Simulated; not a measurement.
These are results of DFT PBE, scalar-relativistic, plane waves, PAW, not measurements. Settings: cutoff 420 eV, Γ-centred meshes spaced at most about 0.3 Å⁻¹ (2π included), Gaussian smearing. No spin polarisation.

Temperature and zero-point effects are left out.

Question: Which of these relaxed structures of Lu2NiO4 is the lowest in energy?
A.

```xyz
14
Lattice="4.0910 -3.7826 0.0000 4.0910 3.7826 0.0000 -1.8547 0.0000 5.9806" Properties=species:S:1:pos:R:3 pbc="T T T"
Lu    4.3883   -1.3985    4.3626
Lu    1.9390    1.3985    1.6180
Lu    1.0116   -1.3985    4.6083
Lu    5.3156    1.3985    1.3723
Ni    0.0000    0.0000    0.0000
Ni   -0.9274    0.0000    2.9903
O     3.7176    1.9481    2.9049
O     3.5370    1.9481    0.0854
O     1.7971   -0.4947    0.4081
O     0.8698    0.4947    3.3984
O     2.6096   -1.9481    3.0757
O     2.7903   -1.9481    5.8952
O     5.4575   -0.4947    2.5822
O     4.5301    0.4947    5.5725
```

B.

```xyz
7
Lattice="5.2646 0.0000 0.0000 0.0000 5.2646 0.0000 0.0000 0.0000 3.0275" Properties=species:S:1:pos:R:3 pbc="T T T"
Lu    0.0000    2.6323    1.5138
Lu    2.6323    0.0000    1.5138
Ni    0.0000    0.0000    0.0000
O     1.2999    1.2999    0.0000
O     1.2999    3.9647    0.0000
O     3.9647    3.9647    0.0000
O     3.9647    1.2999    0.0000
```

Answer: A. The other, B, lies 130 meV/atom higher. Forms: A C2/c; B P4/mmm. Counting O atoms around Lu and Ni (those within 1.25 times the shortest such distance or 1.15 times the sum of covalent radii): A has Lu 6, Ni 4; B has Lu 8, Ni 4. Origin: A, invented, then shaken at random and relaxed again; B, invented.

No Hubbard U is applied to the 3d shell of Ni. Cells relaxed within their symmetry can be saddle points. Some types were kept out of the candidates beforehand, so the set may lack a known form.
